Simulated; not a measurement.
Theory: DFT PBE, scalar-relativistic, plane waves, PAW, and for the lanthanide a 4f-in-core norm-conserving potential. Cutoff 660 eV, Γ-centred meshes of about 0.25 Å⁻¹ or finer for metals and 0.3 Å⁻¹ for insulators (2π included), Gaussian smearing. No spin polarisation.

All energies are static (0 K, no zero-point motion).

Two relaxed structures of CaNdAu₃:

A.

```xyz
5
Lattice="4.3319 0.0000 0.0000 0.0000 4.3319 0.0000 0.0000 0.0000 7.2246" Properties=species:S:1:pos:R:3 pbc="T T T"
Ca    2.1660    2.1660    4.3988
Nd    0.0000    0.0000    0.0600
Au    2.1660    0.0000    2.1335
Au    0.0000    2.1660    2.1335
Au    0.0000    0.0000    4.2814
```

B.

```xyz
10
Lattice="6.9080 0.0000 0.0000 -3.4540 5.9825 0.0000 0.0000 0.0000 6.2092" Properties=species:S:1:pos:R:3 pbc="T T T"
Ca    0.0000    0.0000    0.0000
Ca    0.0000    0.0000    3.1046
Nd    0.0000    3.9884    4.6569
Nd    3.4540    1.9942    1.5523
Au    0.0000    2.4076    1.5523
Au    4.8230    1.2038    4.6569
Au    1.3690    4.7787    1.5523
Au    3.4540    3.5749    4.6569
Au   -1.3690    4.7787    1.5523
Au    2.0851    1.2038    4.6569
```

**Question.** Which form is favoured at zero pressure, and by what margin per atom?

**Answer.** B is lower, by 9 meV/atom. A has space group P4mm (No. 99), 27.1 Å³/atom and no gap on its mesh; B has space group P6_3/mmc (No. 194), 25.7 Å³/atom and no gap. Counting all near atoms (those within 1.25 times the shortest distance at each site; a plus sign parts nearer from farther groups; a slash parts the counts of unlike sites), A has Ca 8, Nd 5, Au 9/10 and B has Ca 8, Nd 12+6, Au 4. The denser one is the lower, and pressure would at first widen the difference. In A, Ca is surrounded by 8 Au at 3.07–3.13 Å; Nd is surrounded by 5 Au at 3.00 Å, 4 Ca at 4.21 Å, 1 Au at 4.22 Å and 4 Nd at 4.33 Å; Au on a site of symmetry 2mm has 2 Nd at 3.00 Å, 6 Au at 3.05–3.06 Å and 2 Ca at 3.13 Å; 1 more site not described. In B, Ca is surrounded by 6 Au at 2.86 Å and 2 Ca at 3.10 Å; around Nd lie 12 Au at 3.48 Å; Au has 2 Au at 2.74 Å, 2 Ca at 2.86 Å and 4 Nd at 3.48 Å. Both come from trial cells of a structure search, whose lowest cell (P6_3/mmc, 25.2 Å³/atom) lies 174 meV/atom below the lower of the two.

For metals, differences of a few meV/atom aren't resolved. These runs have no spin–orbit coupling, which can matter for Au. Cells relaxed within their symmetry can be saddle points. Some candidate types were left out of the draw beforehand, so a known form may be missing.

The lanthanide is trivalent by construction, without f bands, f moments or other valences.

Timing: 3 of the runs behind this (PBE cell relaxation; inputs of 5 to 10 atoms) took 65 s to 3.5 min of wall time each, on one thread of Intel Xeon 6975P-C (Granite Rapids). Launch command: `dft run input.yaml --threads 1 --pin off --max-ram 2816MiB --backend cpu --events-out ev --progress --plain --runs-dir out`. The hosts were shared, so the times are rough. The program was a development build.
